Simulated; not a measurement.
Computed with DFT PBE, scalar-relativistic, plane waves, PAW. Settings: cutoff 420 eV, Γ-centred meshes spaced at most about 0.3 Å⁻¹, and about 0.25 Å⁻¹ or finer for metals (2π included), Gaussian smearing. No spin polarisation.

Formation energies are uncorrected and refer to the elements' standard structures at the same level (F₂ as a molecule).

These are static total energies at zero pressure. Larger cells and other orderings weren't all tried, so the list isn't exhaustive. An odd number of electrons in the primitive cell allows no gap without spin; a larger cell or a magnetic state could open one. The cell is a metal run without spin; a magnetic state may lie lower.

A search for La2F3 gave 7 distinct relaxed structures. Coordination counts F atoms around La (those within 1.25 times the shortest such distance or 1.15 times the sum of covalent radii, 1.27 where that leaves under three; a plus sign parts nearer from farther groups; the shortest distance is added where it exceeds 1.18 times the sum of covalent radii; a slash parts the counts of unlike sites). Cells relaxed within their symmetry can be saddle points.

Q: What is the best candidate for La2F3?

A: The one with the La2O3 (A sesquioxide) type, space group P-3m1 (No. 164), reached from: Y2O3 type (P-3m1). It has a = 3.825 Å, c = 6.976 Å, 17.7 Å³/atom, no gap on the mesh. La has 7 F at 2.54–2.74 Å; F on a site of symmetry 3m has 3 La at 2.54 Å, 3 F at 2.66 Å and 1 La at 2.74 Å; F on a site of symmetry -3m is surrounded by 6 La at 2.66 Å. Its energy over the elements is −2.91 eV/atom. It lies below the elements, which doesn't yet make it stable against other compounds or structures. An observed structure of this formula, if there is one, may be missing.

```cif
data_structure
_symmetry_space_group_name_H-M 'P-3m1'
_symmetry_Int_Tables_number 164
_cell_length_a 3.8247
_cell_length_b 3.8247
_cell_length_c 6.9757
_cell_angle_alpha 90.000
_cell_angle_beta 90.000
_cell_angle_gamma 120.000
_cell_volume 88.37
loop_
_atom_site_label
_atom_site_type_symbol
_atom_site_symmetry_multiplicity
_atom_site_Wyckoff_symbol
_atom_site_fract_x
_atom_site_fract_y
_atom_site_fract_z
_atom_site_occupancy
La1 La 2 d 0.66667 0.33333 0.78676 1
F1 F 2 d 0.66667 0.33333 0.39395 1
F2 F 1 a 0.00000 0.00000 0.00000 1
```

Q: How much higher is the I4/mmm structure with 16.7 Å³/atom and coordination La 9 (reached from: Hf2Pt3 type (I4/mmm))?

A: 234 meV/atom. It has no gap on its mesh.

Q: How much higher is the P6/mmm structure with 31.5 Å³/atom and coordination La 6/12+12 from 4.7 Å (reached from: random cell)?

A: 0.79 eV/atom. It has no gap on its mesh.
